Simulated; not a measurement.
# Sn (omega type): a single-point run

Aim: a sound single-point run of Sn (omega type). The structure is shown as the input types it.

Method: DFT, PBE, PAW with the program's default frozen-core files, scalar-relativistic (as first typed), computed with an electronic-structure code.

## (1) The run

File input.yaml:

```yaml
crystal:
  lattice:
    - [4.0138808133, 0.0, 0.0]
    - [-2.0069404066, 3.476122752, 0.0]
    - [0.0, 0.0, 2.3983920155]
  atoms:
    - { symbol: sn, position: [0.0, 0.0, 0.0] }
    - { symbol: Sn, position: [0.3333333333, 0.6666666667, 0.5] }
    - { symbol: Sn, position: [0.6666666667, 0.3333333333, 0.5] }
kpoints:
  mp_grid: { grid: [7, 7, 9] }
  band_path:
    path:
      - [0.0, 0.0, 0.0]
      - [0.5, 0.0, 0.0]
      - [0.3333333333, 0.3333333333, 0.0]
      - [0.0, 0.0, 0.0]
      - [0.0, 0.0, 0.5]
      - [0.5, 0.0, 0.5]
      - [0.3333333333, 0.3333333333, 0.5]
      - [0.0, 0.0, 0.5]
      - [0.5, 0.0, 0.5]
    npoints: 8
scf:
  occupations: { method: fermi_dirac, width: 0.1 }
  max_iter: 60
hamiltonian:
  xc: pbe
  pseudopotentials: { kind: paw }
output:
  forces: true
  stress: true
  eigenvalues: true
  populations: true
```

Run with:

```bash
$ dft run input.yaml --threads 1 --pin off --max-ram 3072MiB --backend cpu --events-out ev --progress --plain --runs-dir out
```

**Question.** How will this run end, and is anything wrong with its input?

Nothing was computed: the input was turned down at the start. The line that matters: «line 7 column 17: `sn` is not an element symbol (H … Og, case-exact)»

An atom's symbol is no element symbol as the program reads them.

Remedy: write the element's symbol correctly.
